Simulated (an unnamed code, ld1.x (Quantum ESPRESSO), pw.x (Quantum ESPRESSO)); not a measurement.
**From atom to crystal: TM potential for Pt**

- Element: Pt
- Generator: ld1.x (Quantum ESPRESSO) 7.5
- Type: norm-conserving Troullier–Martins (Kleinman–Bylander form)
- Functional: PBEsol
- Relativity: scalar-relativistic
- Frozen core: [Xe] 4f14
- Valence charge: 10
- Reference configuration: 5d9 6s1 6p0
- Partial waves: 6p (bound, empty): rc 3.40 bohr; 5d (bound): rc 1.44 bohr; 6s (bound): rc 2.00 bohr
- Local potential: the s channel
- Core correction: a·sin(br)/r model core, default radius (core density twice the valence density)

Atomic tests: cutoffs needed: 40 Ry and 80 Ry (the cutoffs (Ry, on a coarse ladder) from which the occupation-weighted sum of valence levels, in a spherical-Bessel basis at the reference potential, stays within 10 and 1 mRy of its value at 400 Ry); ghost test: no extra level below or beside the all-electron valence levels (p, d, s, f tested) (spherical-Bessel basis up to 400 Ry, 20 bohr box); largest excitation error: -360 meV (all-electron minus pseudo) for 5d7 6s0 6p0, out of 7 test configurations.

Crystal test: diamond Pt in pw.x 7.5, no spin, 8³ k-points, Fermi–Dirac smearing 0.01 Ry, cutoffs 100/400 Ry. The reference is all-electron LAPW (unnamed code) with the same functional, mesh and smearing; V0 and B0 come from Birch–Murnaghan fits to the pressures at five volumes. Errors are pseudo minus all-electron; Δ is the rms difference of the E(V) curves that follow from these fits, minima aligned, over ±6 % about the mean V0. Mesh and smearing are coarse, so the numbers serve the comparison and aren't converged zero-temperature values; the lattice is a test structure that the element need not adopt.

All-electron: a0 = 5.695 Å (V0 = 23.08 Å³/atom), B0 = 133.8 GPa.

**Question.** How far does the potential miss the all-electron equation of state?

**Answer.** mean pressure error (GPa): +6.25; a0 (Å): 5.779; a0 error (%): +1.48; B0 error (%): -8.3; Δ (meV/atom): 29.3. The largest radius (3.40 bohr) exceeds half the bond length (2.33 bohr), so the spheres overlap, which is one possible source of error among others. This is a poor potential for the solid.

| V (Å³/atom) | P all-electron (GPa) | P pseudo (GPa) |
| --- | --- | --- |
| 21.883 | 8.27 | 15.73 |
| 22.459 | 3.95 | 10.73 |
| 23.035 | 0.28 | 6.47 |
| 23.611 | -2.84 | 2.81 |
| 24.187 | -5.50 | -0.31 |

**Question.** At the middle volume, how do free energy and pressure move when the wave cutoff is lowered (ecutrho kept at four times it)?

**Answer.**

```csv
cutoff (Ry),shift of F (meV/atom),shift of P (GPa)
45,+85.3,-0.65
60,+54.2,-1.00
80,+4.2,+0.05
```

The run at the middle volume (29 k-points, 8 iterations) took about 64 s on one core of a shared host (Intel(R) Xeon(R) Platinum 8259CL CPU @ 2.50GHz, 96 threads, 755 GiB, load 60).
